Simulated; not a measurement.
Computed with DFT PBE, scalar-relativistic, plane waves, PAW. All cells share a 420 eV cutoff and Γ-centred k meshes spaced about 0.3 Å⁻¹ or finer (0.25 for metals, 2π included). No spin polarisation.

A search over trial structures of AlRu4 gave this relaxed cell.

```cif
data_structure
_symmetry_space_group_name_H-M 'P-3m1'
_symmetry_Int_Tables_number 164
_cell_length_a 2.7502
_cell_length_b 2.7502
_cell_length_c 10.5923
_cell_angle_alpha 90.000
_cell_angle_beta 90.000
_cell_angle_gamma 120.000
_cell_volume 69.38
loop_
_atom_site_label
_atom_site_type_symbol
_atom_site_symmetry_multiplicity
_atom_site_Wyckoff_symbol
_atom_site_fract_x
_atom_site_fract_y
_atom_site_fract_z
_atom_site_occupancy
Al1 Al 1 a 0.00000 0.00000 0.00000 1
Ru1 Ru 2 d 0.33333 0.66667 0.20000 1
Ru2 Ru 2 d 0.66667 0.33333 0.40191 1
```

Task: Does it survive phonon and random-displacement tests?

Result: As far as tested, yes. The phonons on a 3×3×1 q mesh of the computed 5-atom cell show no imaginary mode. (Phonon run: 12×12×4 k mesh, Gaussian smearing of 0.10 eV.) After random moves of the atoms it relaxes back. The optical modes at Γ run from 87 to 346 cm⁻¹. Al has 6 Ru at 2.65 Å and 6 Al at 2.75 Å; around Ru on its first site lie 3 Al at 2.65 Å and 9 Ru at 2.66–2.75 Å; Ru on its second site has 12 Ru at 2.62–2.75 Å.

Phonons of metals hang on the k mesh and the smearing.

Wall times, where recorded: PBE cell relaxation (5 atoms), 41 s on one thread; PBE phonon run, 7.8 min on 3 threads. They ran on Arm Neoverse V2. Launch command of the longer: `dft run input.yaml --threads 3 --pin off --max-ram 7680MiB --backend cpu --events-out ev --progress --plain --runs-dir out`. This isn't a like-for-like benchmark. The hosts were shared, and the program was a development build.
